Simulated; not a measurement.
## Nb started on a Na site and a F vacancy, 6.95 Å apart on the ideal sites in rocksalt NaF, 63 atoms, charge 0

All numbers come from an electronic-structure code (PAW, plane waves, no spin–orbit coupling) at the single k point (¼, ¼, ¼) without its symmetry partners. The atoms were relaxed with PBEsol in a fixed cell; other functionals are single points on those atoms unless said otherwise. The valence top and gap of the host come from its small cell on a dense mesh, with the band extrema sought between the mesh points, lined up by the mean potential, PBEsol gap 6.20 eV, HSE06 gap 8.50 eV.

Relaxed structure:

```
F Na Nb
1.0
     9.26000    0.00000    0.00000
     0.00000    9.26000    0.00000
     0.00000    0.00000    9.26000
F Na Nb
31 31 1
Direct
  0.25214 0.00134 0.50055
  0.25212 0.50021 0.00167
  0.26162 0.50508 0.50511
  0.74903 0.99945 0.99985
  0.74783 0.99839 0.50000
  0.74784 0.49957 0.99884
  0.73907 0.49445 0.49510
  0.99484 0.25631 0.00069
  0.00036 0.25353 0.50056
  0.99410 0.74349 0.99968
  0.99735 0.74611 0.49996
  0.50615 0.25851 0.00213
  0.50646 0.26189 0.50611
  0.50543 0.74129 0.99838
  0.49555 0.73830 0.49422
  0.99480 0.00032 0.25672
  0.99413 0.99928 0.74386
  0.00024 0.50018 0.25391
  0.99743 0.49962 0.74647
  0.50612 0.00177 0.25886
  0.50544 0.99806 0.74167
  0.50616 0.50576 0.26226
  0.49589 0.49387 0.73861
  0.25261 0.25828 0.25863
  0.25065 0.25655 0.74416
  0.25054 0.74390 0.25684
  0.25003 0.74316 0.74357
  0.74932 0.25208 0.25251
  0.74887 0.25123 0.74824
  0.74876 0.74785 0.25164
  0.74741 0.74608 0.74649
  0.99849 0.99991 0.00020
  0.99939 0.99982 0.50026
  0.99937 0.49993 0.00012
  0.00060 0.49982 0.50022
  0.50077 0.99994 0.00027
  0.50033 0.99983 0.50022
  0.50028 0.49989 0.00024
  0.24907 0.24997 0.00138
  0.24703 0.24758 0.50153
  0.24824 0.75061 0.00014
  0.24349 0.75576 0.50016
  0.75111 0.24901 0.00038
  0.75614 0.24313 0.50037
  0.75038 0.75002 0.99915
  0.75226 0.75299 0.49888
  0.24905 0.00098 0.25026
  0.24828 0.99986 0.75090
  0.24689 0.50125 0.24789
  0.24360 0.49981 0.75604
  0.75109 0.99995 0.24937
  0.75042 0.99874 0.75043
  0.75600 0.49998 0.24361
  0.75233 0.49846 0.75347
  0.00172 0.24838 0.24872
  0.00068 0.24758 0.75255
  0.00058 0.75218 0.24791
  0.99958 0.75124 0.75162
  0.50018 0.24650 0.24687
  0.49862 0.24235 0.75776
  0.49849 0.75736 0.24271
  0.49750 0.75340 0.75368
  0.50017 0.50002 0.50033
```

Chemical potentials μ are those of reference phases of the elements at zero temperature by the same functional (the usual solids, diamond for C, grey Sn, and the molecules H2, N2, O2, F2, Cl2, Br2 and S8).

```tsv
functional	E(defect) − E(host) − Σ nμ + q·E_VBM (eV)	monopole (eV)	alignment (eV)	formation energy at E_F = VBM (eV)	moment (μB)	wall time, shared host
PBEsol	12.88	0.00	0.00	12.88	1.0	12 s on NVIDIA GB200 (relaxation)
```

Problem. Estimate the formation energy and moment that HSE06 gives on these atoms.

Solution. 12.74 eV at E_F = VBM, moment 1.0 μB.

HSE06 one-electron levels near the gap (the ten most localised at most), from the host's valence top:

```
level (eV)  spin  filling  atoms sharing it  element of the atom with most weight
      6.05    up     1.00               1.8                                    Nb
      6.05    up     1.00               1.8                                    Nb
      6.39  down     1.00               1.9                                    Nb
      7.61  down     1.00              11.7                                    Na
      7.62    up     1.00              11.9                                    Na
```

All elements are taken at their own reference at once; growth conditions shift these energies, within the limits that competing phases set.

One k point and a cell of this size can leave errors of several tenths of an eV in such numbers.
